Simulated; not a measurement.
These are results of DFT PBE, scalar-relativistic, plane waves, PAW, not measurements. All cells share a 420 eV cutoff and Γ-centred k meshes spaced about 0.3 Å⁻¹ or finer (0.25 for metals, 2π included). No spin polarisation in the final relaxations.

Temperature and zero-point effects are left out. All come from trial cells, and lower structures may exist.

Question: These unrelaxed guesses for Cd4S3 are each relaxed within their symmetry. Order them by the energy at which they end, lowest first.
A.

```
Cd S
1.0
     3.35167    1.93509    5.06576
    -3.35167    1.93509    5.06576
     0.00000   -3.87017    5.06576
Cd S
4 3
Direct
  0.20799 0.78260 0.20799
  0.20799 0.20799 0.78260
  0.78260 0.20799 0.20799
  0.79302 0.79302 0.79302
  0.60575 0.18897 0.60575
  0.60575 0.60575 0.18897
  0.18897 0.60575 0.60575
```

B.

```
Cd S
1.0
     4.13000    0.00000    0.00000
    -2.06500    3.57668    0.00000
     0.00000    0.00000   12.10000
Cd S
4 3
Direct
  0.00000 0.00000 0.55700
  0.33333 0.66667 0.83550
  0.33333 0.66667 0.27850
  0.00000 0.00000 0.00000
  0.33333 0.66667 0.48760
  0.00000 0.00000 0.76600
  0.00000 0.00000 0.20900
```

C.

```
Cd S
1.0
     2.00000    1.15470   11.46667
    -2.00000    1.15470   11.46667
     0.00000   -2.30940   11.46667
Cd S
4 3
Cartesian
  0.0000 0.0000 24.5616
  0.0000 0.0000 9.8384
  0.0000 0.0000 4.9192
  0.0000 0.0000 29.4808
  0.0000 0.0000 0.0000
  0.0000 0.0000 19.6562
  0.0000 0.0000 14.7438
```

D.

```
Cd S
1.0
     5.60000    0.00000    0.00000
     0.00000    5.60000    0.00000
     0.00000    0.00000    5.60000
Cd S
4 3
Direct
  0.77000 0.77000 0.23000
  0.77000 0.23000 0.77000
  0.23000 0.77000 0.77000
  0.23000 0.23000 0.23000
  0.50000 0.00000 0.50000
  0.00000 0.50000 0.50000
  0.50000 0.50000 0.00000
```

Answer: B (ends in P3m1, 0 meV/atom), C (ends in R-3m, 11 meV/atom), D (ends in P-43m, 46 meV/atom), A (ends in R3m, 76 meV/atom).

With atoms moved at random, P3m1 (by 51 meV/atom) and P-43m (by 37 meV/atom) fell into a lower structure. Without a clear test, and held by symmetry: R-3m and R3m. Some candidate types were left out of the draw beforehand, so a known form may be missing.

Timing: 8 of the runs behind this (inputs of 7 atoms; 1 unconverged or failed) lasted 12 s to 5.4 min of wall time each (median 72 s), on one thread of Arm Neoverse V2. Launch command: `dft run input.yaml --threads 1 --pin off --max-ram 2560MiB --backend cpu --events-out ev --progress --plain --runs-dir out`. The hosts were shared with other jobs. The program was a development build.
